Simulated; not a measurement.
**GaAs: the cell at several levels of theory**

How does the equilibrium cell of wurtzite GaAs depend on the functional? It is relaxed with PBE, r2SCAN and PBEsol. This is a trial cell built on a prototype, not taken from a measured structure, and it needn't be the compound's ground state.

Code: an electronic-structure code. PAW datasets, plane waves, zero pressure. (Calculated; spin-unpolarised; the phase may be known or hypothetical.)

**1. The cell**

This is the cell as the run starts from it, not yet at rest; its lengths are not the crystal's.

It is hexagonal, P6_3mc (No. 186); conventional cell a = 3.881 Å, c = 6.338 Å, 20.67 Å³ an atom. Ga has 4 As at 2.38 Å; As has 4 Ga at 2.38 Å.

The structure in full:

Space group P6_3mc (No. 186). a = 3.881 Å, b = 3.881 Å, c = 6.338 Å, α = 90.00°, β = 90.00°, γ = 120.00°
```tsv
atom	site	symmetry	x	y	z
Ga	2b	3m.	0.3333	0.6667	0.0000
As	2b	3m.	0.3333	0.6667	0.3750
```

**2. PBE: cell and atoms**

File input.yaml:

```yaml
crystal:
  lattice:
    - [3.8811348478, 0.0, 0.0]
    - [-1.9405674239, 3.3611613737, 0.0]
    - [0.0, 0.0, 6.3378932064]
  atoms:
    - { symbol: Ga, position: [0.3333333333, 0.6666666667, 0.0] }
    - { symbol: Ga, position: [0.6666666667, 0.3333333333, 0.5] }
    - { symbol: As, position: [0.3333333333, 0.6666666667, 0.375] }
    - { symbol: As, position: [0.6666666667, 0.3333333333, 0.875] }
kpoints:
  mp_grid: { grid: [12, 12, 4] }
hamiltonian:
  xc: pbe
scf:
  occupations: { method: fermi_dirac, width: 0.02 }
relax:
  f_tol: 0.005
  cell: {}
```

On the command line:

```
> dft run input.yaml --threads 2 --pin off --max-ram 2211MiB --backend cpu --events-out ev --progress --plain --runs-dir out
```

After this run come: Relaxing with r2SCAN; Relaxation with PBEsol.

Before running it: what results should come out? Wanted: for each run, a; c; volume; space group; SCF geometries.

The runs gave:

```
 level  a (Å)  c (Å)  volume (Å³/atom)  space group  SCF geometries
   PBE  4.049  6.672            23.687       P6_3mc               6
r2SCAN  3.994  6.585            22.746       P6_3mc               4
PBEsol  3.990  6.567            22.638       P6_3mc               6
```

In words: The first relaxation changed the volume by +14.6 % from the start. PBEsol gives the smallest cell and PBE the largest; they differ by 4.6 % in volume, a mean of 1.5 % in length. The meshes differ: PBE 12×12×4, r2SCAN 6×6×4, PBEsol 6×6×4.

Wall times with 4 atoms in the input: PBEsol relaxation, 16 s; r2SCAN relaxation, 28 s; PBE relaxation, 42 s. They ran on 2 threads of Arm Neoverse V1. Each time covers all that its run computed. The hosts were shared, so the times are rough. The program was a development build.
